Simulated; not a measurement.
## ⁴⁷Ti nuclear quadrupole resonance in Ti4SeO7

Cell: an entry of the Crystallography Open Database (COD), relaxed with PBE at fixed cell and then changed (atom 12 (O) replaced by Se, ions relaxed).

```
Ti O Se
1.0
     4.51500    0.00000    0.00000
     0.00000    5.49700    0.00000
     0.00000    0.00000    4.93900
Ti O Se
4 7 1
Cartesian
  0.1455 1.0765 1.0928
  2.3799 1.6873 3.7003
  -0.0525 4.8205 3.4866
  2.5523 3.8802 1.3693
  1.1924 2.0046 2.2934
  1.1089 0.4513 4.4954
  3.4147 0.5747 2.6044
  3.1371 2.0937 0.5017
  3.3353 3.3239 2.9720
  3.4130 5.0376 0.2633
  1.0751 4.8765 2.0250
  0.8734 3.1552 4.8298
```

Sites (sets of like atoms) are named by element and the number of their first atom in this list.

The numbers come from a DFT calculation (PBE, plane waves and PAW (field gradients read without the response of the frozen cores, which leaves them typically 4 to 6 % off), scalar-relativistic, 420 eV cutoff, Γ-centred 5×4×4 k-points, Fermi–Dirac smearing 0.02 eV).

⁴⁷Ti: I = 5/2, Q = 302.0 mb (year-2017 value). Static lattice, zero field.

Task: Predict the zero-field ⁴⁷Ti lines of each site.

Result: For I = 5/2 and η = 0 the lines are 3|C_Q|/20 and twice that; η pulls their ratio below 2. At large η the states mix, and weaker lines appear at sums of the main ones; lines under 5 % of the strongest are left out.

| site | atoms | V_zz (10²¹ V/m²) | C_Q (MHz) | η | line frequencies (MHz) |
| --- | --- | --- | --- | --- | --- |
| Ti1 | 1 | 4.13 | 30.2 | 0.47 | 5.49, 8.70 |
| Ti2 | 2 | -5.71 | -41.7 | 0.62 | 8.49, 11.7 |
| Ti3 | 3 | 2.56 | 18.7 | 0.73 | 4.11, 5.17, 9.28 |
| Ti4 | 4 | -5.69 | -41.6 | 0.88 | 10.1, 11.2, 21.4 |

Task: And for ⁴⁹Ti (I = 7/2, Q = 247.0 mb) on Ti2?

Result: C_Q scales with Q to -34.1 MHz, with lines at 4.44, 4.65, 7.01, 9.09 MHz.

The substituted crystal keeps its parent's cell, where the PBE pressure is 28 GPa (principal stresses up to 37 GPa in size), so with PBE the cell would grow if it were relaxed.

The relaxation (13 steps) took 4.9 min of wall time (4.7 min of CPU time) and 0.65 GiB at its peak, on 1 thread of Intel Xeon Platinum 8259CL CPU @ 2.50GHz (Skylake/Cascade Lake) (x86_64; 16 cores open to the job, memory cap 3.0 GiB, no GPU), a shared host with a load of 0.3 a core.
